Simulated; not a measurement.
## A family of layers: square monolayers

Prototype: one atom in a square cell.

All-electron LAPW under PBE, scalar-relativistic, energies extrapolated to zero smearing. The layers were relaxed in their plane on PAW files from one prototype, symmetry kept; their stability wasn't tested. The level is the work function. Single points take 16 Å of vacuum, k spacings of 0.16 to 0.22 Å⁻¹ and smearing of 0.02 to 0.05 eV, without spin–orbit coupling or spin polarisation. Formation energies count from Au fcc, Sb A7, Sn alpha-Sn, Zr hcp.

```tsv
layer	a (Å)	thickness (Å)	gap (eV)	level (eV)	ΔE(formation) (eV/atom)
Sb	?	0.00	0.00	4.75	0.53
Zr	2.795	0.00	0.00	4.07	2.15
Au	2.658	0.00	0.00	5.74	0.57
Sn	2.971	0.00	0.00	?	?
```

Task: Give the missing entry: row "Sn", column "level (eV)".

Result: 4.20.

Task: What belongs in the row "Sn", column "ΔE(formation) (eV/atom)"?

Result: 0.59.

Task: Fill in "a (Å)" for the row "Sb".

Result: 2.973.

Timing: 4 timed runs behind this took 13 to 43 s of wall time each, on one thread of various Arm Neoverse and Intel Xeon processors. The hosts were shared, so the times are rough. The program was a development build.
